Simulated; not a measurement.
Notes on Ba2CuBrO2

```
CELL_PARAMETERS angstrom
4.36875 -0.06079 0.04039
-2.23702 3.86350 -0.03585
-2.10941 1.26668 9.70656
ATOMIC_POSITIONS crystal
Ba 0.71133 0.22211 0.21542
Ba 0.29399 0.78144 0.74834
Cu 0.48579 0.49229 0.51945
Br 0.00558 0.99496 0.00085
O 0.46952 0.59735 0.32073
O 0.54987 0.41825 0.69717
```

Method: r2SCAN, with U_eff = 2.31 eV on Cu d (all-electron-ortho-atomic projectors), collinear spin; PAW, plane waves to 500 eV, 5×5×2 (shifted by 0.5, 0.5, 0.5 steps) mesh, fermi-dirac occupations (width 0.1 eV), atoms fixed.

The state carries no moments; the state need not be the lowest.

**Electronic structure.** The gap on the k mesh is 2.98 eV; the mesh may miss the band edges, so the true gap of this level can be smaller.
**Forces.** The largest is on Cu3: 3.38 eV/Å, components (0.39, 0.29, -3.35). It makes 171° with the line to a nearest neighbour, O6 at 1.73 Å, pointing away from it.
**Charges.** Bader charges in e: Ba +1.53, Cu +0.42, Br -0.80, O -1.36 to -1.32. In the mean Ba gives up most and O takes most.
**Stress.** The pressure is -1.1 GPa (compression positive), so with the atoms held at these fractions the cell would first shrink; the forces are large, so a full relaxation may end otherwise.
**Contacts.** Cu–O at 1.73 Å: least valence density 1.13 e/Å³ and ELF 0.28 there. Ba–O at 2.44 Å: least valence density 0.39 e/Å³ and ELF 0.17 there, a closed-shell (ionic or weak) contact. Br–Ba at 3.19 Å: least valence density 0.15 e/Å³ and ELF 0.10 there, a closed-shell (ionic or weak) contact. These are pseudo-fields; inside the PAW spheres they differ from the all-electron ones.

Origin: a strained cell with displaced atoms, so it need not be a known compound. Caveats: the input typed no starting moments; an odd or shifted mesh can miss the band edges, so this level's true gap may be smaller; atoms or cell far from equilibrium.

The run behind this (6 atoms in its input) took 1.7 min of wall time on one thread (processor not recorded). The program was a development build.
